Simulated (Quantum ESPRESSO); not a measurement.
# SiC (Moissanite 3C): modes at Γ and the response to a field, part 2 of 5

Which modes does SiC (Moissanite 3C) have at the zone centre?

Quantum ESPRESSO 7.5; DFT PBE, scalar-relativistic, plane waves, PseudoDojo norm-conserving pseudopotentials.

So far. Step 2 (A first look): A gap of 1.4 eV opens on this mesh, so the crystal is taken as an insulator; the start stands at 3.3 GPa. Step 4 (Ground state): The cell stands at 0.002 GPa, close enough for phonons.

### 5. Zone-centre response

At q = 0 one unit cell holds all displacements; symmetry groups them into irreducible representations that are solved one by one. The response to a field gives ε∞ and the Born charges, which polar modes need.

ph.in

```
phonons
 &inputph
    prefix='x',
    outdir='./tmp',
    fildyn='g.dyn',
    tr2_ph=1.0d-18,
    epsil=.true.,
 /
0.000000000000 0.000000000000 0.000000000000
```

On the command line:

```
> OMP_NUM_THREADS=1 mpirun -n 4 ph.x -nk 4 -in ph.in > ph.out
```

The log of the run:

```text
[banners, grids, parts of the stress and lines that vanish by symmetry left out]
[banner, memory and clock lines left out]
Program PHONON v.7.5

     ./tmp/x.save/

     IMPORTANT: XC functional enforced from input :
     Exchange-correlation= PBE
                           (   1   4   3   4   0   0   0)
     Any further DFT definition will be discarded
     Please, verify this is what you really want

     G-vector sticks info

     Reading collected, re-writing distributed wavefunctions in ./tmp/

     Number and degeneracy of irreps per q-point
       N         xq(1)         xq(2)         xq(3)   N irreps
       1   0.000000000   0.000000000   0.000000000       2
        3   3

     Calculation of q =    0.0000000   0.0000000   0.0000000

     phonons

     bravais-lattice index     =            2
     lattice parameter (alat)  =       8.2767  a.u.
     unit-cell volume          =     141.7481 (a.u.)^3
     number of atoms/cell      =            2
     number of atomic types    =            2
     kinetic-energy cut-off    =      90.0000  Ry
     charge density cut-off    =     360.0000  Ry
     convergence threshold     =      1.0E-18
     beta                      =       0.7000
     number of iterations used =            4
     Exchange-correlation= PBE
                           (   1   4   3   4   0   0   0)

     celldm(1)=    8.27674  celldm(2)=    0.00000  celldm(3)=    0.00000
     celldm(4)=    0.00000  celldm(5)=    0.00000  celldm(6)=    0.00000

     crystal axes: (cart. coord. in units of alat)
               a(1) = ( -0.5000  0.0000  0.5000 )
               a(2) = (  0.0000  0.5000  0.5000 )
               a(3) = ( -0.5000  0.5000  0.0000 )

     reciprocal axes: (cart. coord. in units 2 pi/alat)
               b(1) = ( -1.0000 -1.0000  1.0000 )
               b(2) = (  1.0000  1.0000  1.0000 )
               b(3) = ( -1.0000  1.0000 -1.0000 )

     Atoms inside the unit cell:

     Cartesian axes

     site n.  atom      mass           positions (alat units)
        1  Si     28.0850   tau(    1) = (    0.00000    0.00000    0.00000  )
        2  C      12.0110   tau(    2) = (   -0.25000    0.25000    0.25000  )

     Computing dynamical matrix for
                    q = (   0.0000000   0.0000000   0.0000000 )

     25 Sym.Ops. (with q -> -q+G )

     G cutoff =  624.6847  (  16361 G-vectors)     FFT grid: ( 36, 36, 36)
     number of k points=    72
                       cart. coord. in units 2pi/alat
        k(    1) = (   0.0000000   0.0000000   0.0000000), wk =   0.0011574
        k(    2) = (  -0.0833333   0.0833333  -0.0833333), wk =   0.0092593
        k(    3) = (  -0.1666667   0.1666667  -0.1666667), wk =   0.0092593
        [... further k-points left out ...]

     PseudoPot. # 1 for Si read from file:
     ./pseudo/Si.upf
     Pseudo is Norm-conserving + core correction, Zval =  4.0
     Using radial grid of 1510 points,  6 beta functions with:
                l(1) =   0
                l(2) =   0
                l(3) =   1
                l(4) =   1
                l(5) =   2
                l(6) =   2

     PseudoPot. # 2 for C  read from file:
     ./pseudo/C.upf
     Pseudo is Norm-conserving + core correction, Zval =  4.0
     Using radial grid of 1248 points,  4 beta functions with:
                l(1) =   0
                l(2) =   0
                l(3) =   1
                l(4) =   1

     Mode symmetry, T_d (-43m)  point group:

     Electric field:
     Dielectric constant
     Born effective charges as d Force / d E

     Atomic displacements:
     There are    2 irreducible representations

     Representation     1      3 modes -  To be done

     Representation     2      3 modes -  To be done

     Alpha used in Ewald sum =   2.8000

     Electric Fields Calculation

      iter #   1   av.it.:   6.5
      thresh= 1.000E-02 alpha_mix =  0.700 |ddv_scf|^2 =  3.408E-08

      iter #   2   av.it.:  11.5
      thresh= 1.846E-05 alpha_mix =  0.700 |ddv_scf|^2 =  8.366E-10

      iter #   3   av.it.:  11.4
      thresh= 2.892E-06 alpha_mix =  0.700 |ddv_scf|^2 =  7.748E-11

      iter #   4   av.it.:  11.5
      thresh= 8.802E-07 alpha_mix =  0.700 |ddv_scf|^2 =  7.207E-13

      iter #   5   av.it.:  11.6
      thresh= 8.490E-08 alpha_mix =  0.700 |ddv_scf|^2 =  3.601E-15

      iter #   6   av.it.:  11.7
      thresh= 6.001E-09 alpha_mix =  0.700 |ddv_scf|^2 =  8.680E-17

      iter #   7   av.it.:  11.6
      thresh= 9.317E-10 alpha_mix =  0.700 |ddv_scf|^2 =  1.053E-18

      iter #   8   av.it.:  11.0
      thresh= 1.026E-10 alpha_mix =  0.700 |ddv_scf|^2 =  3.536E-20

     End of electric fields calculation

          Dielectric constant in cartesian axis

          (       6.964883657      -0.000000000       0.000000000 )
          (      -0.000000000       6.964883657      -0.000000000 )
          (      -0.000000000      -0.000000000       6.964883657 )

          Effective charges (d Force / dE) in cartesian axis without acoustic sum rule applied (asr)

           atom    1  Si    Mean Z*:        2.68912
      Ex  (        2.68912       -0.00000       -0.00000 )
      Ey  (       -0.00000        2.68912        0.00000 )
      Ez  (       -0.00000        0.00000        2.68912 )
           atom    2  C     Mean Z*:       -2.69050
      Ex  (       -2.69050       -0.00000        0.00000 )
      Ey  (       -0.00000       -2.69050       -0.00000 )
      Ez  (        0.00000       -0.00000       -2.69050 )

          Effective charges Sum: Mean:       -0.00137
             -0.00137       -0.00000        0.00000
             -0.00000       -0.00137       -0.00000
              0.00000       -0.00000       -0.00137

          Effective charges (d Force / dE) in cartesian axis with asr applied:
           atom    1  Si    Mean Z*:        2.68981
      E*x (        2.68981        0.00000       -0.00000 )
      E*y (        0.00000        2.68981        0.00000 )
      E*z (       -0.00000        0.00000        2.68981 )
           atom    2  C     Mean Z*:       -2.68981
      E*x (       -2.68981       -0.00000        0.00000 )
      E*y (       -0.00000       -2.68981       -0.00000 )
      E*z (        0.00000       -0.00000       -2.68981 )

     Representation #   1 modes #   1   2   3

     Self-consistent Calculation

      iter #   1   av.it.:   7.2
      thresh= 1.000E-02 alpha_mix =  0.700 |ddv_scf|^2 =  2.014E-07

      iter #   2   av.it.:  11.8
      thresh= 4.488E-05 alpha_mix =  0.700 |ddv_scf|^2 =  2.034E-09

      iter #   3   av.it.:  11.9
      thresh= 4.510E-06 alpha_mix =  0.700 |ddv_scf|^2 =  6.871E-11

      iter #   4   av.it.:  11.9
      thresh= 8.289E-07 alpha_mix =  0.700 |ddv_scf|^2 =  3.598E-13

      iter #   5   av.it.:  11.3
      thresh= 5.999E-08 alpha_mix =  0.700 |ddv_scf|^2 =  8.183E-15

      iter #   6   av.it.:  11.7
      thresh= 9.046E-09 alpha_mix =  0.700 |ddv_scf|^2 =  6.028E-17

      iter #   7   av.it.:  11.3
      thresh= 7.764E-10 alpha_mix =  0.700 |ddv_scf|^2 =  1.296E-18

      iter #   8   av.it.:  11.1
      thresh= 1.138E-10 alpha_mix =  0.700 |ddv_scf|^2 =  2.696E-20

     End of self-consistent calculation

     Convergence has been achieved

     Representation #   2 modes #   4   5   6

     Self-consistent Calculation

      iter #   1   av.it.:   5.9
      thresh= 1.000E-02 alpha_mix =  0.700 |ddv_scf|^2 =  5.761E-09

      iter #   2   av.it.:  11.8
      thresh= 7.590E-06 alpha_mix =  0.700 |ddv_scf|^2 =  3.053E-10

      iter #   3   av.it.:  11.7
      thresh= 1.747E-06 alpha_mix =  0.700 |ddv_scf|^2 =  1.022E-11

      iter #   4   av.it.:  11.9
      thresh= 3.196E-07 alpha_mix =  0.700 |ddv_scf|^2 =  6.713E-14

      iter #   5   av.it.:  11.9
      thresh= 2.591E-08 alpha_mix =  0.700 |ddv_scf|^2 =  2.626E-15

      iter #   6   av.it.:  12.0
      thresh= 5.124E-09 alpha_mix =  0.700 |ddv_scf|^2 =  1.478E-17

      iter #   7   av.it.:  11.4
      thresh= 3.844E-10 alpha_mix =  0.700 |ddv_scf|^2 =  6.000E-19

     End of self-consistent calculation

     Convergence has been achieved

     Number of q in the star =    1
     List of q in the star:
          1   0.000000000   0.000000000   0.000000000

          Dielectric constant in cartesian axis

          (       6.964883657      -0.000000000       0.000000000 )
          (      -0.000000000       6.964883657      -0.000000000 )
          (      -0.000000000      -0.000000000       6.964883657 )

          Effective charges (d Force / dE) in cartesian axis without acoustic sum rule applied (asr)

           atom    1  Si    Mean Z*:        2.68912
      Ex  (        2.68912       -0.00000       -0.00000 )
      Ey  (       -0.00000        2.68912        0.00000 )
      Ez  (       -0.00000        0.00000        2.68912 )
           atom    2  C     Mean Z*:       -2.69050
      Ex  (       -2.69050       -0.00000        0.00000 )
      Ey  (       -0.00000       -2.69050       -0.00000 )
      Ez  (        0.00000       -0.00000       -2.69050 )

          Effective charges Sum: Mean:       -0.00137
             -0.00137       -0.00000        0.00000
             -0.00000       -0.00137       -0.00000
              0.00000       -0.00000       -0.00137

          Effective charges (d Force / dE) in cartesian axis with asr applied:
           atom    1  Si    Mean Z*:        2.68981
      E*x (        2.68981        0.00000       -0.00000 )
      E*y (        0.00000        2.68981        0.00000 )
      E*z (       -0.00000        0.00000        2.68981 )
           atom    2  C     Mean Z*:       -2.68981
      E*x (       -2.68981       -0.00000        0.00000 )
      E*y (       -0.00000       -2.68981       -0.00000 )
      E*z (        0.00000       -0.00000       -2.68981 )

     Diagonalizing the dynamical matrix

     q = (    0.000000000   0.000000000   0.000000000 )

 **************************************************************************
     freq (    1) =      -0.040703 [THz] =      -1.357719 [cm-1]
     freq (    2) =      -0.040703 [THz] =      -1.357719 [cm-1]
     freq (    3) =      -0.040703 [THz] =      -1.357719 [cm-1]
     freq (    4) =      23.294482 [THz] =     777.020287 [cm-1]
     freq (    5) =      23.294482 [THz] =     777.020287 [cm-1]
     freq (    6) =      23.294482 [THz] =     777.020287 [cm-1]
 **************************************************************************

     Mode symmetry, T_d (-43m)  point group:

     freq (   1-   3) =         -1.4  [cm-1]   --> T_2  G_15 P_4   I+R
     freq (   4-   6) =        777.0  [cm-1]   --> T_2  G_15 P_4   I+R
```

It took 35 s on 4 MPI ranks of Intel Xeon 6975P-C (Granite Rapids), shared host; 2.3 min of CPU time.

Read from the output:

```
miss of the charge sum rule                                       : 0.001380 e
largest acoustic frequency at the zone centre before the sum rule : -1.36 cm⁻¹
highest optical zone-centre mode (no LO-TO term)                  : 777.0 cm⁻¹
lowest optical zone-centre mode                                   : 777.0 cm⁻¹
mean high-frequency dielectric constant                           : 6.965
largest Born charge in size (third of the trace)                  : 2.691 e
```

Born charge (rows field, columns displacement), before the sum rule (e), principal values of the symmetric part by kind of site:

| atom | atoms with these values | low | middle | high | mean |
| --- | --- | --- | --- | --- | --- |
| Si1 | 1 | 2.69 | 2.69 | 2.69 | 2.69 |
| C2 | 1 | -2.69 | -2.69 | -2.69 | -2.69 |

In full for C2:

```
-2.69  0.00  0.00
 0.00 -2.69  0.00
 0.00  0.00 -2.69
```

High-frequency dielectric tensor:

```
6.96 0.00 0.00
0.00 6.96 0.00
0.00 0.00 6.96
```

The acoustic modes at Γ come out as far as 1.4 cm⁻¹ from zero, where they should vanish, a small numerical error; the Born charges miss their sum rule by 0.0014 e, which is good.

### 6. Modes with the sum rule

A rigid shift of the crystal must cost nothing, but grids and finite bases break this; the acoustic sum rule is imposed before the matrix is diagonalised again. With Born charges the intensities follow, and the static dielectric tensor.

dynmat.in

```
 &input
    fildyn='g.dyn',
    asr='simple',
    fileig='dynmat.eig',
    lperm=.true.,
 /
```

On the command line:

```
> dynmat.x -in dynmat.in > dynmat.out
```

The log of the run:

```text
[banner, memory and clock lines left out]
Program DYNMAT v.7.5

     Reading Dynamical Matrix from file g.dyn
     ...Force constants read
     ...epsilon and Z* read
     A direction for q was not specified:TO-LO splitting will be absent

     Polarizability (A^3 units)
     multiply by 0.334639 for Clausius-Mossotti correction
         9.970403   -0.000000   -0.000000
        -0.000000    9.970403   -0.000000
         0.000000   -0.000000    9.970403

     IR activities are in (D/A)^2/amu units

# mode   [cm-1]    [THz]      IR
    1     -0.00   -0.0000    0.0000
    2     -0.00   -0.0000    0.0000
    3      0.00    0.0000    0.0000
    4    777.02   23.2946   19.8408
    5    777.02   23.2946   19.8408
    6    777.02   23.2946   19.8408

Electronic dielectric permittivity tensor (relative, adimensional)
         6.964884   -0.000000   -0.000000
        -0.000000    6.964884   -0.000000
         0.000000   -0.000000    6.964884

 ... with zone-center polar mode contributions
        10.301636    0.000000   -0.000000
         0.000000   10.301636    0.000000
        -0.000000    0.000000   10.301636
```

Elapsed: 0.63 s, on 1 thread.

Numbers from this step:

```
mean static dielectric constant : 10.30
```

Unit eigenvectors of the mass-weighted matrix after the sum rule; no LO-TO term. The modes at Γ (shares of kinetic energy by element, %):

| mode | frequency (cm⁻¹) | symmetry | Si % | C % |
| --- | --- | --- | --- | --- |
| 1 | 0.0 | acoustic | 70 | 30 |
| 2 | 0.0 | acoustic | 70 | 30 |
| 3 | 0.0 | acoustic | 70 | 30 |
| 4 | 777.0 | T2 | 30 | 70 |
| 5 | 777.0 | T2 | 30 | 70 |
| 6 | 777.0 | T2 | 30 | 70 |

Displacements in mode 4 (777.0 cm⁻¹), the largest set to 1:
```
Si1  0.00 -0.43  0.00
C2   0.00  1.00  0.00
```

Degenerate modes summed, no LO-TO term. Infrared lines, with heights relative to the strongest:

```csv
position (cm⁻¹),lines merged,label,"IR intensity, relative"
777,3,T2,100
```

Static dielectric tensor (ions relaxed, fixed cell):

```
10.30  0.00  0.00
 0.00 10.30  0.00
 0.00  0.00 10.30
```

The rule moves no optical mode by more than 0.1 cm⁻¹.

[end of part 2 of 5]

[Host names and launcher messages were left out of these logs when they were recorded.]

[Logs are printed without paths, hosts, clocks, repeated set-up lines and the standing remarks that a program may print on its own settings, such as how far it seeks lower states.]

[Hosts, paths, dates, database ids (printed as entryN), source tags and the programs' standing remarks are cut or masked in the printed files.]
